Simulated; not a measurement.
Molecular dynamics on a 1×1×1 supercell (4 atoms) of ZnCdS2 (ordering on zincblende), relaxed with r2SCAN. Forces come from PBEsol in a plane-wave code: a Langevin thermostat at fixed volume, 1700 K, steps of 3 fs. Spin polarisation is off, nuclei are classical, and the run is far too short for thermal averages. The structure comes from a prototype and may be hypothetical.

```yaml
crystal:
  lattice:
    - [1.9835785193, 1.145219592, 6.5659183017]
    - [-1.9835785193, 1.145219592, 6.5659183017]
    - [0.0, -2.2904391843, 6.5659183016]
  atoms:
    - { symbol: Zn, position: [1.0002128674, 0.0002128674, 0.0002128674] }
    - { symbol: Cd, position: [0.49799525, 0.49799525, 0.49799525] }
    - { symbol: S, position: [0.3694370194, 0.3694370194, 0.3694370194] }
    - { symbol: S, position: [0.8823548631, 0.8823548631, 0.8823548631] }
kpoints:
  mp_grid: { grid: [4, 4, 4] }
hamiltonian:
  xc: pbesol
scf:
  occupations: { method: fermi_dirac, width: 0.146 }
md:
  ensemble: nvt_langevin
  temperature: 1700
  timestep: 3.0
  n_steps: 20
  initial_velocities: maxwell_boltzmann
  seed: 3944
```

Run as `dft run input.yaml --threads 4 --pin off --max-ram 3686MiB --backend cpu --events-out ev --progress --plain --runs-dir out`.

Q: It ran on 4 threads of Arm Neoverse V1 (shared host), load about 0.9 per core. About how long did it take, and what peak of host memory did it reach?

A: About 39 s, with a peak of 0.45 GiB.

```tsv
step	t (fs)	T (K)	free energy F from step 0 (meV/atom)	kinetic energy (meV/atom)	largest force (eV/Å)
0	0	1275	0.0	164.8	0.05
1	3	1277	3.0	165.1	0.38
2	6	999	12.6	129.1	0.79
3	9	1051	26.9	135.8	1.17
4	12	1065	45.4	137.7	1.53
5	15	1128	68.1	145.8	1.89
6	18	763	89.4	98.6	2.19
7	21	541	102.6	69.9	2.32
8	24	601	106.5	77.7	2.27
9	27	701	101.4	90.7	2.05
10	30	694	92.4	89.8	1.76
11	33	610	85.1	78.9	1.52
12	36	691	81.7	89.3	1.34
13	39	802	82.1	103.7	1.22
14	42	962	86.7	124.3	1.29
15	45	591	94.6	76.4	1.55
16	48	531	100.6	68.6	1.82
17	51	573	104.9	74.1	2.10
18	54	573	106.9	74.1	2.34
19	57	750	105.6	97.0	2.51
20	60	756	99.7	97.7	2.55
```

The temperature starts at 1275 K, is lowest at step 16 (531 K, 48 fs) and ends at 756 K. The thermostat hasn't had time to restore it. The atoms start on their lattice sites with kinetic energy alone, so much of it first passes into potential energy. The first value is 3/4 of the setting, since velocities are drawn without the motion of the centre of mass and T is counted over all atoms. By the last step the atoms have moved 0.15 Å in the root mean square, the drift of the whole cell taken out, 0.18 Å at most.

Positions (Å) and forces (eV/Å) at step 20:
```
Zn   1.920   1.212   6.434     0.076  -0.506   1.067
Cd  -0.122   0.117   9.949    -0.098  -2.124  -1.407
S   -0.008  -0.084   7.316    -0.174   0.533  -0.107
S   -0.159  -0.083  17.331     0.196   2.098   0.447
```
